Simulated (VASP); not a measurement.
Here is a VASP 6.6.1 calculation.

File INCAR:

```
SYSTEM = NiO
  PREC = Accurate
  ENCUT = 520
  EDIFF = 1E-7
  ISMEAR = 0
  SIGMA = 0.05
  LREAL = .FALSE.
  LASPH = .TRUE.
  NELM = 100
  ALGO = Normal
  ISIF = 2
  LWAVE = .FALSE.
  LCHARG = .TRUE.
  ISPIN = 2
  MAGMOM = 1 0
  LORBIT = 11
  NUPDOWN = 4
  LMAXMIX = 4
  LDAU = .TRUE.
  LDAUTYPE = 2
  LDAUL = 2 -1
  LDAUU = 2 0
  LDAUJ = 0 0
  LDAUPRINT = 1
  METAGGA = R2SCAN
  LMIXTAU = .TRUE.
  LELF = .TRUE.
  LVHAR = .TRUE.
  NBANDS = 19
```

The input KPOINTS:

```
regular mesh
0
G
  8 8 7
  0 0 0
```

File POSCAR:

```
NiO
1.0
    2.7830607900      0.0000000000      0.0000000000
   -1.3915303900      2.4102013400      0.0000000000
    0.0000000000      0.0000000000      2.7161294400
Ni O
1 1
Direct
    0.0000000000      0.0000000000      0.0000000000
    0.6666666667      0.3333333333      0.5000000000
```

Potentials or basis: VASP PAW PBE potentials, release 64 (Ni, O).

Launch:

```console
$ cat potpaw_PBE.64/Ni/POTCAR potpaw_PBE.64/O/POTCAR > POTCAR
$ mpirun -np 1 vasp_std > vasp.out
```

What does it give for the pressure?

47.2 GPa.

Eigenvalues of the final occupation matrices:
| site | spin | trace | eigenvalues |
| --- | --- | --- | --- |
| site 1 d | 1 | 5.02 | 0.99 1.01 1.01 1.01 1.01 |
| site 1 d | 2 | 2.82 | 0.25 0.25 0.68 0.68 0.95 |

Caveat: the moment is held away from its start; the pressure on the cell as given is tens of GPa; the PAW data sets were made with another functional, which shifts forces and pressure a little; the total moment is fixed, so each spin has its own Fermi level; a cell with one magnetic atom can't hold antiferromagnetic order, which such compounds often take. The state reached can hang on the start; a lower one may exist.

Run time: the r2SCAN+U single point behind this (2 atoms in its input) needed 77 s (wall time) on one MPI rank of Intel Xeon Platinum 8488C (Sapphire Rapids). The host was shared, so the time is rough.
